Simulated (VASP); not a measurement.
Set up this calculation in VASP 6.6.1, as the native input.

```
Task                      : relaxation of the atoms
Functional                : PBEsol
Dispersion                : D3(BJ)
Potentials or basis       : VASP PAW PBE potentials, release 64 (S, W_sv, Se, Mo_sv)
Cutoff                    : 520 eV
k mesh                    : 12 × 12 × 1
Occupations               : gaussian, width 0.04 eV
Spin                      : no spin polarisation
Dipole correction         : yes
Atoms held fixed (from 0) : [0, 4]
Further INCAR settings    : ALGO = Fast; EDIFF = 1e-07; IBRION = 2; EDIFFG = -0.006; NSW = 90
```

The structure of MoWSeS3 (an interface model) lies in POSCAR:

```
MoWSeS3
1.0
    3.1496203422      0.0000000000      0.0000000000
   -1.5748101711      2.7276511988      0.0000000000
    0.0000000000      0.0000000000     24.5400000000
S W Se Mo
3 1 1 1
Selective dynamics
Direct
    0.6666670000      0.3333330000      0.3056234719  F F T
    0.6666670000      0.3333330000      0.4335778321  T T T
    0.0000000000      0.0000000000      0.6943765281  T T T
    0.3333330000      0.6666670000      0.3696006520  T T T
    0.0000000000      0.0000000000      0.5639771801  F F T
    0.3333330000      0.6666670000      0.6320293399  T T T
```

The cell was built by a generator and needn't be a form met in nature.

One way to write it, as run:

INCAR

```
SYSTEM = MoWSeS3
PREC = Accurate
ENCUT = 520
EDIFF = 1E-7
ISMEAR = 0
SIGMA = 0.04
LREAL = .False.
LASPH = .True.
NELM = 100
ALGO = Fast
ISIF = 2
LWAVE = .False.
LCHARG = .False.
LDIPOL = .True.
IDIPOL = 3
DIPOL = 0.5 0.5 0.500
GGA = PS
IVDW = 12
IBRION = 2
NSW = 90
EDIFFG = -0.006
```

KPOINTS

```
Automatic mesh
0
Gamma
  12 12 1
  0 0 0
```

Potentials or basis: VASP PAW PBE potentials, release 64 (S, W_sv, Se, Mo_sv).

Launch:

```sh
$ cat potpaw_PBE.64/S/POTCAR potpaw_PBE.64/W_sv/POTCAR potpaw_PBE.64/Se/POTCAR potpaw_PBE.64/Mo_sv/POTCAR > POTCAR
$ mpirun -np 1 vasp_std > vasp.out
```

Results of the run:

| Quantity | Value |
| --- | --- |
| Energy gained by relaxing | 6.7 meV/atom |
| Ionic steps | 25 |
| Band gap on the k mesh | 1.32 eV, indirect (least direct gap 1.50 eV) |
| Dispersion energy per atom | -0.337 eV |

Caveat: spin-orbit coupling is left out, which moves the levels of the heavy elements.

Run time: 36 min on 1 thread of Intel(R) Xeon(R) 6975P-C (Granite Rapids) (shared host), peak memory 0.44 GiB.
